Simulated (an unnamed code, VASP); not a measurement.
**BP in VASP and in the unnamed code**

Contents of INCAR:

```
ALGO = Normal ; DIPOL = 0.5 0.5 0.500
EDIFF = 1E-6 ; ENCUT = 520
GGA = CA ; IDIPOL = 3
ISIF = 2 ; ISMEAR = 0
LASPH = True ; LCHARG = False
LDIPOL = True ; LREAL = False
LWAVE = False ; NBANDS = 11
NELM = 80 ; PREC = Accurate
SIGMA = 0.02
```

The input KPOINTS:

```
k-points
0
Gamma
  12 12 1
```

The input POSCAR:

```
BP
1.0
    3.0020000000      0.0000000000      0.0000000000
   -1.5010000000      2.5998082621      0.0000000000
    0.0000000000      0.0000000000     28.0000000000
B P
1 1
Direct
    0.3333333333      0.6666666667      0.5127500000
    0.6666666667      0.3333333333      0.4872500000
```

Input for the unnamed code:

```yaml
crystal:
  lattice:
    - [3.002, 0.0, 0.0]
    - [-1.501, 2.5998082621, 0.0]
    - [0.0, 0.0, 28.0]
  atoms:
    - { symbol: B, position: [0.3333333333, 0.6666666667, 0.51275] }
    - { symbol: P, position: [0.6666666667, 0.3333333333, 0.48725] }
  periodic: [true, true, false]
basis:
  ecutwfc: 420
kpoints:
  mp_grid: { grid: [12, 12, 1] }
hamiltonian:
  xc: lda
scf:
  occupations: { method: gaussian, width: 0.02 }
output:
  forces: true
  stress: true
  eigenvalues: true
```

Alike in both runs: task single point; functional LDA; k mesh 12 × 12 × 1; occupations gaussian, width 0.02 eV; no spin polarisation.

|  | VASP | unnamed code |
| --- | --- | --- |
| version | VASP 6.6.1 | unnamed code |
| potentials or method | VASP PAW LDA potentials, release 64 (B, P) | scalar-relativistic, plane waves, PAW |
| plane-wave cutoff (eV) | 520 | 420 |
| valence electrons in the cell | 8 | 8 |

The unnamed code gave:

```
gap on the k mesh at the Fermi level (eV) : 0.11
least direct gap on the mesh (eV)         : 0.79
rms of the force components (eV/Å)        : 1.906
```

Problem. Estimate VASP's values.

Solution. gap on the k mesh at the Fermi level (eV): 0.10; least direct gap on the mesh (eV): 0.77; rms of the force components (eV/Å): 1.915.

Atom by atom the forces differ by 0.009 eV/Å (rms over components).

LDA gaps usually lie below the measured ones, often by a third to a half.

Time and hardware:

- unnamed code: 4 s of wall time on 1 thread of an Intel Xeon Platinum 8375C (Ice Lake), started by `dft run input.yaml --threads 1 --pin off --max-ram 3072MiB --backend cpu --events-out ev --progress --plain --runs-dir out`.

Each run was timed once on a host shared with other jobs, which can slow it. A time includes anything else that the run computed. The unnamed code was a development build. These times show the scale of the cost.
